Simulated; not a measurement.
WSeTe as a Janus 2H monolayer was relaxed with 5 functionals, cell and atoms free, the symmetry of the start kept (meshes: PBE 12×12×1, r2SCAN 12×12×1, PBEsol 12×12×1, LDA 12×12×1, HSE06 6×6×1). (Calculated; spin-unpolarised; the phase may be known or hypothetical.)

The PBE result:
```xyz
3
Lattice="3.4375 0.0000 0.0000 -1.7187 2.9769 0.0000 0.0000 0.0000 31.4682" Properties=species:S:1:pos:R:3 pbc="T T F"
W     0.0000    1.9846    9.0830
Se    1.7187    0.9923   10.7065
Te    1.7187    0.9923    7.2106
```
Two periodic directions, a and b.

In-plane lattice: a = 3.437 Å, b = 3.437 Å, γ = 120.0°; thickness between the outer nuclei 3.50 Å. W has 3 Se at 2.56 Å and 3 Te at 2.73 Å; Se has 3 W at 2.56 Å; Te has 3 W at 2.73 Å.

(1) What lattice does HSE06 give?

(2) How does the cell change with r2SCAN?

(3) Held at the r2SCAN cell, what mean stress do LDA and PBE find, and does its sign point to their own minimum?

Answers

(1) a = 3.401 Å; the area differs by -2.1 % from PBE's. Around W lie 3 Se at 2.54 Å and 3 Te at 2.70 Å; around Se lie 3 W at 2.54 Å; around Te lie 3 W at 2.70 Å.

(2) a = 3.434 Å; the area differs by -0.2 % from PBE's. W has 3 Se at 2.55 Å and 3 Te at 2.71 Å; Se has 3 W at 2.55 Å; Te has 3 W at 2.71 Å.

(3) Yes. LDA -3.61 N/m, and its relaxed area is -4.4 % from r2SCAN's; PBE +0.76 N/m, and its relaxed area is +0.2 % from r2SCAN's. Compression counts positive, so a positive stress asks for a larger cell.

Run times: 7 timed runs behind this (inputs of 3 atoms) took 8.2 s to 5.2 min of wall time each (median 24 s), on 2 threads of AMD EPYC 7R13 (Zen 3), plus one NVIDIA H100 GPU for 5 of the runs. For example: LDA single point, 8.2 s on 2 threads; HSE06 relaxation, 5.2 min on one NVIDIA H100 GPU, with 2 threads. Each time covers all that its run computed. The hosts were shared, so the times are rough. The program was a development build.
